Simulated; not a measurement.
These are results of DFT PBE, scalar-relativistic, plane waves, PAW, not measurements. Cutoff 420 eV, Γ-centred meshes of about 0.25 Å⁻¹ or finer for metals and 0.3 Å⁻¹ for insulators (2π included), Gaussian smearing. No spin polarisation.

Temperature and zero-point effects are left out.

Compare these two cells of Ge2RuW4, each relaxed at this level.

A.

Space group P-4m2 (No. 115). a = 4.313 Å, b = 4.313 Å, c = 6.259 Å, α = 90.00°, β = 90.00°, γ = 90.00°
```json
{"atom": "Ge", "site": "2g", "symmetry": "2mm.", "x": "0.5000", "y": "0.0000", "z": "0.7139"}
{"atom": "Ru", "site": "1c", "symmetry": "-4m2", "x": "0.5000", "y": "0.5000", "z": "0.5000"}
{"atom": "W", "site": "2g", "symmetry": "2mm.", "x": "0.5000", "y": "0.0000", "z": "0.2523"}
{"atom": "W", "site": "1b", "symmetry": "-4m2", "x": "0.5000", "y": "0.5000", "z": "0.0000"}
{"atom": "W", "site": "1a", "symmetry": "-4m2", "x": "0.0000", "y": "0.0000", "z": "0.0000"}
```

B.

Space group Cmmm (No. 65). a = 5.047 Å, b = 8.296 Å, c = 5.116 Å, α = 90.00°, β = 90.00°, γ = 90.00°
```tsv
atom	site	symmetry	x	y	z
Ge	4e	..2/m	0.2500	0.7500	0.0000
Ru	2b	mmm	0.5000	0.0000	0.0000
W	4k	mm2	0.0000	0.0000	0.7398
W	4j	m2m	0.5000	0.1670	0.5000
```

Task: Which would you expect to be lower, and how large is the difference?

Result: B is lower, by 11 meV/atom. A has space group P-4m2 (No. 115), 16.6 Å³/atom and no gap on its mesh; B has space group Cmmm (No. 65), 15.3 Å³/atom and no gap. Counting Ru or W atoms around Ge (for each partner element, those within 1.25 times its shortest distance or 1.15 times the sum of covalent radii, where it is the nearest in units of that sum or under 1.3), A has Ge 12 and B has Ge 10. B holds Ge–Ge chains (shortest 2.52 Å); in A the shortest Ge–Ge distance is 4.06 Å. The denser one is the lower, and pressure would at first widen the difference. Even the lower one lies +0.24 eV/atom against the reference forms of the elements (uncorrected), so neither is stable at this level. In A, Ge has 2 Ru at 2.54 Å, 9 W at 2.80–3.06 Å and 1 W at 3.37 Å; Ru has 4 Ge at 2.54 Å, 4 W at 2.66 Å and 2 W at 3.13 Å; W on a site of symmetry 2mm is surrounded by 2 Ru at 2.66 Å, 4 W at 2.67 Å, 5 Ge at 2.89–3.06 Å and 1 Ge at 3.37 Å; 2 more sites not described. In B, Ge has 2 Ru at 2.43 Å, 2 Ge at 2.52 Å and 8 W at 2.77–2.93 Å; around Ru lie 4 Ge at 2.43 Å and 8 W at 2.85–2.91 Å; W on a site of symmetry mm2 has 1 W at 2.45 Å, 1 W at 2.66 Å, 4 Ge at 2.77 Å, 2 Ru at 2.85 Å and 6 W at 3.02–3.13 Å; 1 more site not described. Both come from trial cells of a structure search, whose lowest cell (R-3m, 15.4 Å³/atom) lies 121 meV/atom below the lower of the two.

For metals, differences of a few meV/atom aren't resolved. Spin–orbit coupling, which can matter for W, is left out. Trial moments fell under 0.15 μB along the way in P-4m2 and Cmmm; another start might hold them. Cells relaxed within their symmetry can be saddle points. Some candidate types were left out of the draw beforehand, so a known form may be missing.

Wall time of the runs with 7 atoms in the input, where recorded: PBE single point (2 runs), 28 to 37 s each; PBE cell relaxation (3 runs), 2.3 to 4.3 min each. They ran on one thread of Intel Xeon at 2.7 GHz. Launch command: `dft run input.yaml --threads 1 --pin off --max-ram 2560MiB --backend cpu --events-out ev --progress --plain --runs-dir out`. The times give a sense of scale, and aren't a controlled comparison. The hosts were shared, and the program was a development build.
